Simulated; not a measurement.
ZnS: pressure against volume scale

Results calculated with an electronic-structure code, not measured. Periodic Kohn-Sham DFT of a crystal at fixed atoms, scaled to volume_scale times the given cell; pressure positive in compression, energy less spherical unpolarised free atoms, largest_vzz the field gradient of largest size among the nuclei.

The cell before it is scaled or strained (space group Fm-3m, No. 225):
```
ZnS
1.0
      0.0000     2.5517     2.5517
      2.5517     0.0000     2.5517
      2.5517     2.5517     0.0000
Zn S
1 1
Direct
  0.00000 0.00000 0.00000
  0.50000 0.50000 0.50000
```

Settings of every row: method frozen-core PAW; functional PBE; relativity scalar; k mesh 15x15x15; filling fermi-dirac; smearing width 0.05 eV; wave cutoff 420 eV; paw set soft_2.

Atom start moment: 0 on all atoms.

Limits: the cell comes from a prototype or a list of computed structures and needn't be the stable phase.

```
row  volume scale  V (Å³/atom)  pressure (GPa)
  1          0.95       15.784           4.977
  2         0.975       16.199           2.327
  3             1       16.615           0.018
  4         1.025        17.03          -1.995
  5          1.05       17.445               ?
```

Question: what pressure should row 5 give?

Worked fit of pressure. Take u = (V_r/V)^(2/3) − 1 with V_r = 16.407 Å³ an atom, which is twice the finite (Eulerian) strain; such expansions in the strain, on which the Birch-Murnaghan equation of state is built, carry the rest volume and the bulk modulus. The shown rows have u = 0.02614, 0.00854, -0.00836, -0.02454. Least squares give pressure = 1.1324 + 136.91 × u + 387.54 × u² GPa; a straight line predicts inner rows, each left out in turn, worse (root mean square 0.16 against 0.0066 GPa). The rows lie off it by 0.001, -0.003, 0.003, -0.001. The pressure vanishes at u = -0.0085, or V = 16.62 Å³ an atom, and there the bulk modulus at fixed shape and fractions is B = −V dP/dV = (2/3)(1 + u) dP/du = 86.2 GPa. The withheld row has u = -0.04007, so the fit gives 1.1324 + 136.91 × (-0.04007) + 387.54 × (-0.04007)² = -3.731 GPa.

The calculation gave -3.748 GPa. The fit lies 0.017 GPa (0.19 % of the column's range) above it; its largest miss of a shown row is 0.003 GPa. This row lies beyond the range of the fit.

Timing: 5 timed runs behind this (inputs of 2 atoms) took 4.1 to 18 s of wall time each (median 5 s), on one thread (processor not recorded). The program was a development build.
